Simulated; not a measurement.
`F[C](F)(F)[GeH3]` + `BNC` → `B[N](C)[GeH3]` + `FC(F)F` at 298.15 K and 1 bar (ligand exchange at a Ge–C bond).

Calculated with an electronic-structure code (gas phase, PBE0-D4/def2-TZVP geometries, no zero-point term in ΔE). CCSD(T)/CBS is the MP2 limit (def2-TZVPP, def2-QZVPP) plus CCSD(T) − MP2 in def2-TZVPP, frozen cores. This one scheme is used for every species. For Ge outer-core shells are correlated without core-valence functions, which leaves a few kJ/mol of doubt a bond. Scalar relativity is left out up to krypton.

```
           species  CCSD(T)/CBS energy (Eh)  H − E (kJ/mol)  S (J/(mol·K))
`F[C](F)(F)[GeH3]`              -2415.32566           116.5          327.1
             `BNC`               -121.18426           215.2          268.0
   `B[N](C)[GeH3]`              -2198.49616           255.3          333.9
          `FC(F)F`               -338.02896            78.4          259.5
```

H − E and S are ideal-gas, rigid-rotor, harmonic terms from PBE0-D4/def2-TZVP. 1 Eh = 2625.50 kJ/mol, R = 8.31446 J/(mol·K).

Q: By hand: ΔE, ΔH, ΔS and ΔG.

A: ΔE = (-2198.49616) + (-338.02896) − (-2415.32566) − (-121.18426) = -0.01520 Eh = -39.9 kJ/mol. Δ(H − E) = 255.3 + 78.4 − 116.5 − 215.2 = 2.0, so ΔH = -37.9 kJ/mol. ΔS = 333.9 + 259.5 − 327.1 − 268.0 = -1.7 J/(mol·K). ΔG = -37.9 − 298.15 × (-1.7)/1000 = -37.4 kJ/mol.

Q: By hand: the equilibrium constant, and the temperature at which ΔG would vanish if ΔH and ΔS stayed fixed.

A: log₁₀ K = −ΔG/(RT ln 10) = 6.6. ΔG = 0 at ΔH/ΔS = 22294 K, far beyond where these terms or the molecules hold.

The number of gas molecules stays the same, so ΔS is small and ΔH decides. A doubt of 5 kJ/mol in ΔE shifts log₁₀ K by 0.9 here. These are equilibria of isolated gas molecules and say nothing of rates. Largest T1 diagnostic: 0.013 (customary marks: 0.02 for closed shells, 0.045 for open ones).

Wall times of runs on species here (5 to 12 atoms): PBE0-D4/def2-TZVPP single point (4 runs), 0.65 to 4.4 s each on 2 to 4 threads; PBE0-D4/def2-TZVP vibrational analysis (4 runs), 11 to 96 s each on 2 to 4 threads, plus one NVIDIA H100 GPU for one of the runs. They ran on AMD EPYC 7R13 or Arm Neoverse V2. The hosts and some GPUs were shared, and the program was a development build.
